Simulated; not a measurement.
**Co, diamond: geometry optimisation**

Level of theory: DFT, BLYP, plane waves (420 eV) with PAW, scalar-relativistic. The PAW files were generated under PBE, with cores re-solved for the functional.

k-point mesh 11×11×11, Fermi-Dirac smearing 0.05 eV, starting moments 1.70 ×2 μB. Cell and atoms relax.

Starting structure:

```yaml
crystal:
  lattice:
    - [0.0, 2.4634331982, 2.4634331982]
    - [2.4634331982, 0.0, 2.4634331982]
    - [2.4634331982, 2.4634331982, 0.0]
  atoms:
    - { symbol: Co, position: [0.125, 0.125, 0.125], spin: 1.7 }
    - { symbol: Co, position: [0.875, 0.875, 0.875], spin: 1.7 }
hamiltonian:
  xc: blyp
  pseudopotentials:
    kind: paw
    paw:
      Co: "pseudopotentials/Co.paw"
basis:
  ecutwfc: 420
  fft_grid_basis: typed
kpoints:
  mp_grid: { grid: [11, 11, 11], shift: [0, 0, 0] }
magnetization:
  spin_polarized: true
scf:
  occupations: { method: fermi_dirac, width: 0.05 }
relax:
  max_steps: 60
  f_tol: 0.01
  cell: {}
```

**Question.** What cell does the relaxation end in?

**Answer.** Fd-3m (spin ignored) with a = 5.156 Å; 17.14 Å³ per atom against 14.95 at the start (14.6 %).

**Question.** How much energy does the relaxation gain?

**Answer.** 98.9 meV per atom.

Path of the relaxation (the plane waves are chosen anew near the end, which can shift the energy a little):

```tsv
step	E − E(final) (meV/atom)	V (Å³/atom)	P (GPa)	max force (eV/Å)
0	98.87	14.949	15.44	0.000
1	26.16	15.984	7.10	0.000
2	5.68	16.983	0.05	0.000
3	0.38	16.983	0.82	0.000
4	0.10	17.107	0.17	0.000
5	0.11	17.137	0.01	0.000
6	0.00	17.137	0.01	0.000
```

**Question.** Which magnetic state does it end in?

**Answer.** ferromagnetic, net 1.71 μB per atom; moments 1.73 ×2 μB.

The BLYP relaxation behind this (2 atoms in its input) needed 21 s of wall time on 2 threads of Arm Neoverse V1. The host was shared with other jobs. The program was a development build.
